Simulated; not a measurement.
**SrCd: Core-electron binding energies**

Cell: a structure deposited in the COD whose atoms were relaxed with PBE, the cell held, repeated to a supercell; a hole's nearest image is 6.9 Å away.

Space group Pm-3m (No. 221); a = 4.0030 Å.

```csv
site,Wyckoff,site symmetry,x,y,z
Sr1,1b,m-3m,0.5000,0.5000,0.5000
Cd5,1a,m-3m,0.0000,0.0000,0.0000
```

One atom of each set is listed; the run and its k-mesh use a cell of 8 atoms with edges of 6.93, 6.93, 6.93 Å.

All values are calculated (DFT, PBE, plane waves and PAW, scalar-relativistic, 420 eV cutoff, Γ-centred 5×5×5 k-points, Fermi–Dirac smearing 0.05 eV), not measured.

Each value is a total-energy difference between the cell with one core hole and the ground state (ΔSCF), counted from the Fermi energy. The valence electrons get no spin in the cell with the hole, so they can't polarise against the unpaired core electron; that puts absolute values high, by some tenths of an eV and in some cases by about 1 eV.

(1) What binding energies does the calculation give for Sr 3d, Cd 3d?

Absolute PBE values can be off by an eV or more, and the 3d and 4f lines of heavy atoms by several eV. Multiplets, satellites and widths aren't calculated.

## Answers

(1) 

```csv
line,atom,first shell,E_B (eV),j = l + ½ / j = l − ½ (eV)
Sr 3d,1,"8 Cd at 3.47 Å, 6 Sr at 4.00 Å",132.4,131.7 / 133.4
Cd 3d,5,"8 Sr at 3.47 Å, 6 Cd at 4.00 Å",404.1,401.4 / 408.1
```

For p, d and f shells E_B is the weighted mean of the two lines, whose splitting comes from the free atom's Dirac orbitals.

Run time: the run behind this (8 atoms in its input) took 41 s of wall time on one thread of Arm Neoverse V1. Launch command: `dft run input.yaml --threads 1 --pin off --max-ram 2560MiB --backend cpu --events-out ev --progress --plain --runs-dir out`. The host was shared, so the time is rough. The program was a development build.
